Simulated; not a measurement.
B:

```
B
1.0
     1.62456    0.00000    0.00000
     0.00000    2.86615    0.00000
     0.00000    0.00000    3.91440
B
2
Cartesian
  0.0000 1.4331 2.3849
  0.8123 0.0000 1.5295
```

The cell was built by a generator and needn't be a form met in nature.

| Item | Value |
| --- | --- |
| Program | unnamed code |
| Task | relaxation of cell and atoms |
| Functional | HF |
| Potentials or basis | built-in PAW |
| Cutoff | 420 eV (not typed: the program's choice for these potentials) |
| k mesh | 8 × 5 × 4 |
| Occupations | fermi-dirac, width 0.05 eV |
| Spin | no spin polarisation |

At the start: volume 9.11 Å³/atom.

Problem. How do energy, volume and symmetry change on relaxing?

Solution. It ends after 13 steps and the volume is 10.54 Å³/atom (+15.7 %); space group Pmmn (No. 59, to 0.05 Å).

Step by step:
```
step  energy change (eV)  largest force (eV/Å)  volume (Å³)
   1              0.0000                0.6724        18.23
   2             -0.1336                0.8520        19.16
   3             -0.1883                0.4071        20.18
   4             -0.2031                0.0035        20.72
   5             -0.2067                0.0034        20.60
   6             -0.2066                0.0055        20.76
   7             -0.2068                0.0012        20.72
   8             -0.2068                0.0001        20.72
   9             -0.2123                0.0052        20.72
  10             -0.2127                0.0002        20.96
  11             -0.2126                0.0006        21.08
  12             -0.2126                0.0000        21.09
  13             -0.2130                0.0003        21.09
```

Final structure:
```cif
data_structure
_symmetry_space_group_name_H-M 'P 1'
_symmetry_Int_Tables_number 1
_cell_length_a 1.5958
_cell_length_b 2.9925
_cell_length_c 4.4163
_cell_angle_alpha 90.000
_cell_angle_beta 90.000
_cell_angle_gamma 90.000
_cell_volume 21.09
loop_
_atom_site_label
_atom_site_type_symbol
_atom_site_fract_x
_atom_site_fract_y
_atom_site_fract_z
_atom_site_occupancy
B1 B 0.00000 0.50000 0.61262 1
B2 B 0.50000 0.00000 0.38738 1
```

Caveat: the k mesh is coarse (spacing up to 0.48 Å⁻¹), so the values aren't converged, least of all with exact exchange; the volume moved by over 15 %; the plane-wave basis is chosen anew once the cell has moved, so the energies of steps on either side of that aren't comparable; the PAW data sets come from PBE, with cores solved anew for the run's functional, which leaves a small shift of forces and pressure.

Time and hardware: the HF cell relaxation behind this (2 atoms in its input) took 3.6 min (wall time) on one NVIDIA H100 GPU, with 2 threads of AMD EPYC 7R13 (Zen 3). The host was shared, so the time is rough. The program was a development build.
